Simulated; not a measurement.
Relaxing NaFeO2-type KLaSe₂

Level of theory: DFT, PBE, scalar-relativistic, no spin polarisation; plane waves to 420 eV with PAW datasets, Γ-centred 10×10×10 mesh, 0.05 eV Gaussian smearing. The datasets are the program's generated set soft_2.

The structure was built from a prototype; whether the compound forms in it isn't claimed.

The first cell:

```
K La Se
1.0
     2.18550    1.26180    7.93420
    -2.18550    1.26180    7.93420
     0.00000   -2.52360    7.93420
K La Se
1 1 2
Cartesian
  0.0000 0.0000 11.9013
  0.0000 0.0000 0.0000
  0.0000 0.0000 6.3482
  0.0000 0.0000 17.4545
```

The runs in order:

| run | level | k-mesh | kind | V (Å³/atom) | P (GPa) | E − E(final) (meV/atom) | gap on the mesh (eV) |
| --- | --- | --- | --- | --- | --- | --- | --- |
| 1 | PBE | 10×10×10 | cell and atoms relaxed | 32.91 | 0.0 | 0.0 | 2.32 |

The final structure (symmetry read at 0.01 Å). The structure is trigonal, space group R-3m (No. 166). The conventional cell has a = 4.451 Å, b = 4.451 Å, c = 23.020 Å, α = 90.00°, β = 90.00°, γ = 120.00°. K (site symmetry -3m) has 6 Se at 3.39 Å as nearest neighbours. La (site symmetry -3m) is surrounded by 6 Se at 3.04 Å. Se (site symmetry 3m) has 3 La at 3.04 Å and 3 K at 3.39 Å as nearest neighbours. (Shells end 15 % past the nearest neighbour.)

```
atom  site  symmetry       x       y       z
   K    3b       -3m  0.6667  0.3333  0.8333
  La    3a       -3m  0.0000  0.0000  0.0000
  Se    6c        3m  0.3333  0.6667  0.9296
```

- At the final geometry the gap, band path included, is 2.32 eV.
- The equation of state gives B0 = 31 GPa and B0′ = 4.6.
- Against the elements' standard states, run alike and uncorrected, the formation energy is -1.83 eV/atom.
- The runs in the table took roughly 3 core-minutes.

**Why it comes out so.**

Formal charges K⁺, La³⁺, Se²⁻ balance and leave closed shells on every ion, so a band insulator is expected, and the gap is 2.32 eV.

Within 0.6 eV of the edges the projected states are 90 % Se 4p at the top of the valence band and 58 % La 5d at the bottom of the conduction band. The lowest excitation takes an electron from Se back to La, as in polar semiconductors.

Bader charges against formal ones: K +0.79 (+1), La +1.77 (+3), Se −1.28 (−2). The cations give up 64 % of the formal charge; Bader charges stay under formal ones because the anions' density reaches into the cations' basins, the more so the higher the formal charge and the softer the anion.

Semilocal functionals underestimate band gaps, commonly by a third or more. These numbers lack spin–orbit coupling.

Hardware for the timed runs behind this: 2 threads of Arm Neoverse V2. The hosts were shared, and the program was a development build.
